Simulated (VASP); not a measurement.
# LaBi2ClO4 with LDA: from relaxation to properties

Wanted: the relaxed cell of LaBi2ClO4 and its properties. The steps: relaxing cell and atoms (LDA), second relaxation, single point with fields (LDA), bands along the symmetry lines (LDA), density of states (LDA), independent-particle dielectric function (LDA), bands along the symmetry lines (LDA + SOC), bands along the symmetry lines (HSE06) and band structure (TB-mBJ). The start is a computed cell from the Materials Project.

Program: VASP 6.6.1. Level of theory: LDA; plane waves and PAW (La, Bi_d, Cl, O), in the first sound run; inputs show where later runs differ. Results are calculated unless marked as measured.

### Step 1. The starting structure

Before any relaxation, the start is as follows. Symmetry: P4/mmm, No. 123, tetragonal system. Conventional cell: a = 3.989 Å, b = 3.989 Å, c = 9.333 Å, α = 90.00°, β = 90.00°, γ = 90.00°. Nearest to La lie 8 O at 2.50 Å. Bi has 4 O at 2.27 Å nearest. Nearest to Cl lie 8 Bi at 3.50 Å. Nearest to O lie 2 Bi at 2.27 Å and 2 La at 2.50 Å. Farther neighbours and most contacts between anions are not listed.

### Step 2. Relaxing cell and atoms (LDA)

The start need not lie at this functional's minimum. ISIF = 3 frees volume, shape and positions, and EDIFFG sets the threshold on forces and stress at which the search stops. LDA, the lowest rung, knows the local density alone.

INCAR reads:

```
SYSTEM = LaBi2ClO4
PREC = Accurate
ENCUT = 520
EDIFF = 1E-06
NELM = 100
ISMEAR = 0
SIGMA = 0.05
LREAL = .FALSE.
ALGO = Normal
GGA = CA
NBANDS = 44
LASPH = .TRUE.
LORBIT = 11
LWAVE = .FALSE.
LCHARG = .FALSE.
KPAR = 4
IBRION = 2
NSW = 60
ISIF = 3
EDIFFG = -0.01
```

POSCAR reads:

```
LaBi2ClO4
1.0
    3.9888970000      0.0000000000      0.0000000000
    0.0000000000      3.9888970000      0.0000000000
    0.0000000000      0.0000000000      9.3331850000
La Bi Cl O
1 2 1 4
Direct
    0.0000000000      0.0000000000      0.0000000000
    0.5000000000      0.5000000000      0.2783770000
    0.5000000000      0.5000000000      0.7216230000
    0.0000000000      0.0000000000      0.5000000000
    0.0000000000      0.5000000000      0.1616560000
    0.0000000000      0.5000000000      0.8383440000
    0.5000000000      0.0000000000      0.1616560000
    0.5000000000      0.0000000000      0.8383440000
```

KPOINTS reads:

```
Automatic mesh
0
Gamma
6 6 3
0 0 0
```

The projector-augmented-wave data sets are La, Bi_d, Cl and O (LDA family, release 64).

Command:

```console
> mpirun -np 4 vasp_std
```

What it wrote:

```text
[banner, memory and clock lines left out]
running    4 mpi-ranks, on    1 nodes
 distrk:  each k-point on    1 cores,    4 groups
 distr:  one band on    1 cores,    1 groups

 POSCAR found type information on POSCAR LaBiClO
 POSCAR found :  4 types and       8 ions
 LDA part: xc-table for (Slater(with rela. corr.)+CA(PZ))
 , standard interpolation
 POSCAR, INCAR and KPOINTS ok, starting setup
 FFT: planning ... GRIDC
 FFT: planning ... GRID_SOFT
 FFT: planning ... GRID
 WAVECAR not read
 entering main loop
       N       E                     dE             d eps       ncg     rms          rms(c)
DAV:   1     0.916252290801E+03    0.91625E+03   -0.33533E+04  1840   0.226E+03
DAV:   2     0.152777722002E+03   -0.76347E+03   -0.72351E+03  1880   0.536E+02
DAV:   3    -0.415705689875E+02   -0.19435E+03   -0.18227E+03  2344   0.247E+02
DAV:   4    -0.651920478729E+02   -0.23621E+02   -0.23354E+02  2700   0.869E+01
DAV:   5    -0.662731584046E+02   -0.10811E+01   -0.10788E+01  3000   0.186E+01    0.167E+01
DAV:   6    -0.562663966248E+02    0.10007E+02   -0.61083E+01  3064   0.618E+01    0.667E+00
DAV:   7    -0.562847267006E+02   -0.18330E-01   -0.10230E+01  2472   0.201E+01    0.437E+00
DAV:   8    -0.561782973383E+02    0.10643E+00   -0.30601E+00  2896   0.112E+01    0.196E+00
DAV:   9    -0.560666674001E+02    0.11163E+00   -0.88959E-01  3008   0.569E+00    0.703E-01
DAV:  10    -0.560645056762E+02    0.21617E-02   -0.13149E-01  2844   0.227E+00    0.412E-01
DAV:  11    -0.560641328672E+02    0.37281E-03   -0.14243E-02  2768   0.706E-01    0.169E-01
DAV:  12    -0.560639845021E+02    0.14837E-03   -0.53276E-03  3152   0.381E-01    0.686E-02
DAV:  13    -0.560639673020E+02    0.17200E-04   -0.47342E-04  2344   0.125E-01    0.429E-02
DAV:  14    -0.560639545812E+02    0.12721E-04   -0.25780E-04  3188   0.779E-02    0.752E-03
DAV:  15    -0.560639557421E+02   -0.11609E-05   -0.14682E-05  2424   0.224E-02    0.289E-03
DAV:  16    -0.560639557736E+02   -0.31538E-07   -0.12147E-06  1680   0.909E-03
   1 F= -.56063956E+02 E0= -.56063956E+02  d E =-.560640E+02
 curvature:   0.00 expect dE= 0.000E+00 dE for cont linesearch  0.000E+00
 trial: gam= 0.00000 g(F)=  0.274E-01 g(S)=  0.740E+00 ort = 0.000E+00 (trialstep = 0.100E+01)
 search vector abs. value=  0.767E+00
 bond charge predicted
       N       E                     dE             d eps       ncg     rms          rms(c)
DAV:   1    -0.637690495857E+02   -0.77051E+01   -0.22088E+02  2608   0.129E+02    0.185E+01
DAV:   2    -0.569895596050E+02    0.67795E+01   -0.29968E+01  2916   0.543E+01    0.568E+00
DAV:   3    -0.560589693397E+02    0.93059E+00   -0.33819E+00  2916   0.230E+01    0.185E+00
DAV:   4    -0.560310461498E+02    0.27923E-01   -0.10121E+00  3392   0.899E+00    0.988E-01
DAV:   5    -0.560370041337E+02   -0.59580E-02   -0.12490E-01  2560   0.226E+00    0.584E-01
DAV:   6    -0.560410467529E+02   -0.40426E-02   -0.20898E-02  3184   0.129E+00    0.213E-01
DAV:   7    -0.560415211244E+02   -0.47437E-03   -0.62386E-03  2856   0.582E-01    0.655E-02
DAV:   8    -0.560415150762E+02    0.60482E-05   -0.55142E-04  3048   0.191E-01    0.284E-02
DAV:   9    -0.560415126227E+02    0.24535E-05   -0.12575E-04  3208   0.700E-02    0.107E-02
DAV:  10    -0.560415121298E+02    0.49292E-06   -0.18740E-05  2716   0.272E-02    0.326E-03
DAV:  11    -0.560415121415E+02   -0.11723E-07   -0.11481E-06  1616   0.118E-02
   2 F= -.56041512E+02 E0= -.56041512E+02  d E =0.224436E-01
[... from here on, the cycles between the ionic steps are left out ...]
   3 F= -.56264189E+02 E0= -.56264189E+02  d E =-.200233E+00
   4 F= -.56264194E+02 E0= -.56264194E+02  d E =-.200238E+00
   5 F= -.56287657E+02 E0= -.56287657E+02  d E =-.234630E-01
   6 F= -.56291034E+02 E0= -.56291034E+02  d E =-.268406E-01
   7 F= -.56310805E+02 E0= -.56310805E+02  d E =-.197709E-01
   8 F= -.56337885E+02 E0= -.56337885E+02  d E =-.468505E-01
   9 F= -.56331123E+02 E0= -.56331123E+02  d E =0.676154E-02
  10 F= -.56339958E+02 E0= -.56339958E+02  d E =-.207290E-02
  11 F= -.56340029E+02 E0= -.56340029E+02  d E =-.710931E-04
 trial-energy change:   -0.000071  1 .order   -0.000074   -0.000872    0.000725
 step:   0.7699(harm=  0.7699)  dis= 0.00137  next Energy=   -56.340196 (dE=-0.238E-03)
 bond charge predicted
       N       E                     dE             d eps       ncg     rms          rms(c)
DAV:   1    -0.563412475582E+02   -0.12184E-02   -0.75318E-02  2252   0.226E+00    0.229E-01
DAV:   2    -0.563404084423E+02    0.83912E-03   -0.68973E-03  2952   0.882E-01    0.878E-02
DAV:   3    -0.563402099270E+02    0.19852E-03   -0.11130E-03  2572   0.292E-01    0.251E-02
DAV:   4    -0.563402071421E+02    0.27849E-05   -0.24930E-04  3272   0.114E-01    0.196E-02
DAV:   5    -0.563402026078E+02    0.45343E-05   -0.32445E-05  2428   0.358E-02    0.109E-02
DAV:   6    -0.563402025744E+02    0.33428E-07   -0.15760E-05  2652   0.222E-02    0.394E-03
DAV:   7    -0.563402024727E+02    0.10165E-06   -0.10828E-06  1360   0.103E-02
  12 F= -.56340202E+02 E0= -.56340202E+02  d E =-.244759E-03
 curvature:  -0.41 expect dE=-0.124E-05 dE for cont linesearch -0.271E-06
 trial: gam= 0.00000 g(F)=  0.407E-06 g(S)=  0.258E-05 ort =-0.209E-04 (trialstep = 0.128E+01)
 search vector abs. value=  0.298E-05
 reached required accuracy - stopping structural energy minimisation
```

The job ended after 12 min (4 MPI ranks of AMD EPYC 7R43, shared host; peak memory 1.1 GiB).

The logs omit lines about the potential files and the build; timing stands in the text.

OUTCAR, selected parts (step 2):

```text
ion  position               nearest neighbor table
   1  0.000  0.000  0.000-   5 2.50   6 2.50   7 2.50   8 2.50   5 2.50   6 2.50   7 2.50   8 2.50

  LATTYP: Found a simple tetragonal cell.
 ALAT       =     3.9888970000
 C/A-ratio  =     2.3397909247

 Subroutine GETGRP returns: Found 16 space group operations
 (whereof 16 operations were pure point group operations)

The static configuration has the point symmetry D_4h.

 Found     20 irreducible k-points:

   k-points           NKPTS =     20   k-points in BZ     NKDIM =     20   number of bands    NBANDS=     44

   dimension x,y,z NGX =    30 NGY =   30 NGZ =   70
   dimension x,y,z NGXF=    60 NGYF=   60 NGZF=  140

   ENCUT  =  520.0 eV  38.22 Ry    6.18 a.u.   7.42  7.42 17.35*2*pi/ulx,y,z

   NELECT =      72.0000    total number of electrons

 k-points in reciprocal lattice and weights: Automatic mesh
   0.00000000  0.00000000  0.00000000       0.009
   0.16666667  0.00000000  0.00000000       0.037
   0.33333333  0.00000000  0.00000000       0.037
   0.50000000  0.00000000  0.00000000       0.019
   0.16666667  0.16666667  0.00000000       0.037
   0.33333333  0.16666667  0.00000000       0.074
   0.50000000  0.16666667  0.00000000       0.037
   0.33333333  0.33333333  0.00000000       0.037
   0.50000000  0.33333333  0.00000000       0.037
[...]
0.50000000  0.33333333  0.33333333       0.074
   0.50000000  0.50000000  0.33333333       0.019

 average (electrostatic) potential at core
       1 -94.9404       2-104.3897       3-104.3897       4 -92.5771       5 -69.0198
       6 -69.0198       7 -69.0198       8 -69.0198

 E-fermi :   5.6647

 k-point     1 :       0.0000    0.0000    0.0000
  band No.  band energies     occupation
    ...
     32       4.2905      2.00000
     33       4.3156      2.00000
     34       4.9603      2.00000
     35       4.9603      2.00000
     36       5.0217      2.00000
     37       6.4993      0.00000
     38       9.4436      0.00000
     39      10.9926      0.00000
     40      10.9926      0.00000
     41      11.0072      0.00000
    ...

 k-point     2 :       0.1667    0.0000    0.0000
  band No.  band energies     occupation
    ...
     32       4.1628      2.00000
     33       4.5109      2.00000
     34       4.7759      2.00000
     35       4.8528      2.00000
     36       5.2000      2.00000
     37       7.4671      0.00000
     38       9.4419      0.00000
     39      10.3621      0.00000
     40      10.9601      0.00000
     41      10.9932      0.00000
    ...

 k-point     3 :       0.3333    0.0000    0.0000
  band No.  band energies     occupation
    ...
     32       4.1553      2.00000
     33       4.6190      2.00000
     34       4.6688      2.00000
     35       4.9345      2.00000
     36       5.2836      2.00000
     37       8.8858      0.00000
     38       9.3413      0.00000
     39      10.1306      0.00000
     40      10.6904      0.00000
     41      10.7784      0.00000
    ...

  Total       -0.0123299     -0.0123299     -0.0111111      0.0000000      0.0000000      0.0000000
  in kB       -0.1465107     -0.1465107     -0.1320287      0.0000000      0.0000000      0.0000000
  external PRESSURE =      -0.1416834 kB  Pullay stress =       0.0000000 kB

  energy-cutoff  :      520.00
  volume of cell :      134.83
      direct lattice vectors                 reciprocal lattice vectors
     3.899989394  0.000000000  0.000000000     0.256410954  0.000000000  0.000000000
     0.000000000  3.899989394 -0.000000000     0.000000000  0.256410954  0.000000000
    -0.000000000 -0.000000000  8.864890518     0.000000000  0.000000000  0.112804552

 POSITION                                       TOTAL-FORCE (eV/Angst)
 -----------------------------------------------------------------------------------
      0.00000     -0.00000      0.00000        -0.000000      0.000000      0.000000
      1.94999      1.94999      2.56796        -0.000000     -0.000000      0.000574
      1.94999      1.94999      6.29693         0.000000      0.000000     -0.000574
     -0.00000     -0.00000      4.43245        -0.000000      0.000000      0.000000
     -0.00000      1.94999      1.49236        -0.000000     -0.000000      0.001394
     -0.00000      1.94999      7.37253         0.000000      0.000000     -0.001394
      1.94999     -0.00000      1.49236        -0.000000     -0.000000      0.001394
      1.94999     -0.00000      7.37253         0.000000      0.000000     -0.001394
 -----------------------------------------------------------------------------------
    total drift:                                0.000000      0.000000     -0.000000

  FREE ENERGIE OF THE ION-ELECTRON SYSTEM (eV)
  ---------------------------------------------------
  free  energy   TOTEN  =       -56.3402024727 eV

  energy  without entropy=      -56.3402024727  energy(sigma->0) =      -56.34020247

 reached required accuracy - stopping structural energy minimisation

 total charge
# of ion       s       p       d       f       tot
--------------------------------------------------
    1        2.042   5.718   0.628   0.278   8.665
    2        1.597   0.963  10.038   0.000  12.598
    3        1.597   0.963  10.038   0.000  12.598
    4        1.595   3.488   0.000   0.000   5.082
    5        1.558   3.437   0.000   0.000   4.995
    6        1.558   3.437   0.000   0.000   4.995
    7        1.558   3.437   0.000   0.000   4.995
    8        1.558   3.437   0.000   0.000   4.995
--------------------------------------------------
tot         13.065  24.880  20.703   0.278  58.926

[... 3 further parts left out ...]
```

CONTCAR:

```
LaBi2ClO4
   1.00000000000000
     3.8999893942437236    0.0000000000000000    0.0000000000000000
     0.0000000000000000    3.8999893942437236   -0.0000000000000000
    -0.0000000000000000   -0.0000000000000000    8.8648905183918920
  La              Bi              Cl              O
     1     2     1     4
Direct
     0.0000000000000000    0.0000000000000000    0.0000000000000000
     0.5000000000000000    0.5000000000000000    0.2896771754659248
     0.5000000000000000    0.5000000000000000    0.7103228245340750
     0.0000000000000000    0.0000000000000000    0.5000000000000000
     0.0000000000000000    0.5000000000000000    0.1683454961172183
     0.0000000000000000    0.5000000000000000    0.8316545038827817
     0.5000000000000000    0.0000000000000000    0.1683454961172183
     0.5000000000000000    0.0000000000000000    0.8316545038827817
```

The gap is read on the k-mesh alone, so it is an upper bound where the band edges lie off the mesh. After so large a change of volume the plane waves of the start cell no longer fit, so the final stress carries a basis-set error. The run keeps the 16 symmetry operations of its start, so it cannot find a distortion of lower symmetry.

Relaxation path:

```csv
step,energy less that of the first step (eV),largest force (eV/Å),pressure (GPa),volume (Å³)
1,0.0000,0.5096,-6.89,148.50
2,0.0224,1.9476,8.30,132.00
3,-0.2002,0.5835,-0.41,140.10
4,-0.2002,0.6086,-0.29,139.93
5,-0.2237,0.2572,-0.03,138.55
6,-0.2271,0.3292,0.14,137.67
7,-0.2468,0.2756,-0.01,137.00
8,-0.2739,0.1971,-0.34,134.97
9,-0.2672,0.3754,1.31,133.78
10,-0.2760,0.0271,0.19,134.58
11,-0.2761,0.0203,-0.16,135.04
12,-0.2762,0.0014,-0.01,134.83
```

```csv
"conventional cell, symmetrised",before,after,change
a (Å),3.989,3.900,-2.2 %
b (Å),3.989,3.900,-2.2 %
c (Å),9.333,8.865,-5.0 %
volume (Å³/atom),18.56,16.85,-9.2 %
```

The atoms that moved most (Å, as changes of fractional coordinates times the final cell):

```csv
atom,dx,dy,dz,length
Bi2,0.000,0.000,0.100,0.100
Bi3,0.000,0.000,-0.100,0.100
O6,0.000,0.000,-0.059,0.059
O5,0.000,0.000,0.059,0.059
O7,0.000,0.000,0.059,0.059
O8,0.000,0.000,-0.059,0.059
```

The relaxed structure:

```
La Bi Cl O
1.0
     3.89999    0.00000    0.00000
     0.00000    3.89999    0.00000
     0.00000    0.00000    8.86489
La Bi Cl O
1 2 1 4
Direct
  0.00000 0.00000 0.00000
  0.50000 0.50000 0.28968
  0.50000 0.50000 0.71032
  0.00000 0.00000 0.50000
  0.00000 0.50000 0.16835
  0.00000 0.50000 0.83165
  0.50000 0.00000 0.16835
  0.50000 0.00000 0.83165
```

Numbers from this step:

* electrons: 72
* bands: 44
* irreducible k-points: 20
* symmetry operations: 16
* free energy (TOTEN): -56.3402 eV
* Fermi energy: 5.665 eV
* pressure: -0.01417 GPa
* metallic: no
* valence top at k: 0.5, 0, 0.3333
* conduction bottom at k: 0, 0, 0
* least direct gap at k: 0, 0, 0
* SCF cycles over all ionic steps: 106
* gap on the k-mesh: 1.133 eV
* least direct gap on the k-mesh: 1.478 eV

It ends with a largest force of 0.001 eV/Å and a pressure of -0.01 GPa.

[end of part 1 of 5]

[Lines on the potential files, build, host, timing and source positions are cut from VASP's logs without a mark.]

[Logs are printed without paths, hosts, clocks, repeated set-up lines and the standing remarks that a program may print on its own settings, such as how far it seeks lower states.]

[Hosts, paths, dates, database ids (printed as entryN), source tags and the programs' standing remarks are cut or masked in the printed files.]

[A measured line is paired with the nearest computed mode of its activity, which favours agreement.]

[In band tables of VASP the shares of atoms and orbitals are scaled to a sum of 1 inside the atoms' spheres.]
